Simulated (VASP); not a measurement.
Wanted: the native input for a VASP 6.6.1 run.

```yaml
Task: band structure
Functional: PBE
Potentials_or_basis: VASP PAW PBE potentials, release 64 (Zn, Sn_d, N)
Cutoff: 520 eV
k_mesh: 10 × 6 × 6
Occupations: gaussian, width 0.1 eV
Spin: no spin polarisation
Further_INCAR_settings: ALGO = Normal; EDIFF = 1e-07; NBANDS = 46
```

The structure of ZnSnN2 lies in POSCAR:

```
ZnSnN2
1.0
    3.4090800000      0.0000000000      0.0000000000
    0.0000000000      5.8915800000      0.0000000000
    0.0000000000      0.0000000000      5.5414200000
Zn Sn N
2 2 4
Direct
    0.0000000000      0.1679380000      0.4986160000
    0.0000000000      0.8320620000      0.9986160000
    0.5000000000      0.3286100000      0.9999220000
    0.5000000000      0.6713900000      0.4999220000
    0.0000000000      0.1611040000      0.8732090000
    0.5000000000      0.3337580000      0.3784300000
    0.5000000000      0.6662420000      0.8784300000
    0.0000000000      0.8388960000      0.3732090000
```

The cell was built by a generator and needn't be a form met in nature.

The input as run:

INCAR

```
SYSTEM = ZnSnN2
PREC     = Accurate       ! precision mode
ENCUT    = 520            ! plane-wave cutoff, eV
EDIFF    = 1E-7           ! SCF threshold, eV
ISMEAR   = 0              ! smearing method
SIGMA    = 0.1            ! smearing width, eV
LREAL    = .False.        ! projectors in reciprocal space
LASPH    = .True.         ! aspherical terms in the spheres
NELM     = 60             ! most SCF steps
ALGO     = Normal         ! electronic algorithm
ISIF     = 2              ! what is computed and relaxed
LWAVE    = .False.        ! write WAVECAR
LCHARG   = .False.        ! write CHGCAR
GGA      = PE             ! functional
NBANDS   = 46             ! bands
KPAR     = 4
```

KPOINTS

```
Automatic mesh
0
Gamma
  10 6 6
  0 0 0
```

KPOINTS_OPT

```
path GXSYGZURTZ,YT,UX,SR
10
line-mode
reciprocal
 0.0000000000  0.0000000000  0.0000000000  G
-0.5000000000  0.0000000000  0.0000000000  X

-0.5000000000  0.0000000000  0.0000000000  X
-0.5000000000  0.0000000000 -0.5000000000  S

-0.5000000000  0.0000000000 -0.5000000000  S
 0.0000000000  0.0000000000 -0.5000000000  Y

 0.0000000000  0.0000000000 -0.5000000000  Y
 0.0000000000  0.0000000000  0.0000000000  G

 0.0000000000  0.0000000000  0.0000000000  G
 0.0000000000 -0.5000000000  0.0000000000  Z

 0.0000000000 -0.5000000000  0.0000000000  Z
-0.5000000000 -0.5000000000  0.0000000000  U

-0.5000000000 -0.5000000000  0.0000000000  U
-0.5000000000 -0.5000000000 -0.5000000000  R

-0.5000000000 -0.5000000000 -0.5000000000  R
 0.0000000000 -0.5000000000 -0.5000000000  T

 0.0000000000 -0.5000000000 -0.5000000000  T
 0.0000000000 -0.5000000000  0.0000000000  Z

 0.0000000000  0.0000000000 -0.5000000000  Y
 0.0000000000 -0.5000000000 -0.5000000000  T

-0.5000000000 -0.5000000000  0.0000000000  U
-0.5000000000  0.0000000000  0.0000000000  X

-0.5000000000  0.0000000000 -0.5000000000  S
-0.5000000000 -0.5000000000 -0.5000000000  R
```

Potentials or basis: VASP PAW PBE potentials, release 64 (Zn, Sn_d, N).

The run is started by

```bash
$ cat potpaw_PBE.64/Zn/POTCAR potpaw_PBE.64/Sn_d/POTCAR potpaw_PBE.64/N/POTCAR > POTCAR
$ mpirun -np 4 vasp_std > vasp.out
```

It gave:

```json
{"Pressure": "0.0 GPa", "Band gap along the path": "none (metal or under the smearing width)"}
```

Caveat: spin-orbit coupling is left out, which moves the levels of the heavy elements.

Wall time 2 min on 4 MPI ranks on Intel(R) Xeon(R) 6975P-C (Granite Rapids), on a shared host, peak memory 0.7 GiB a rank.
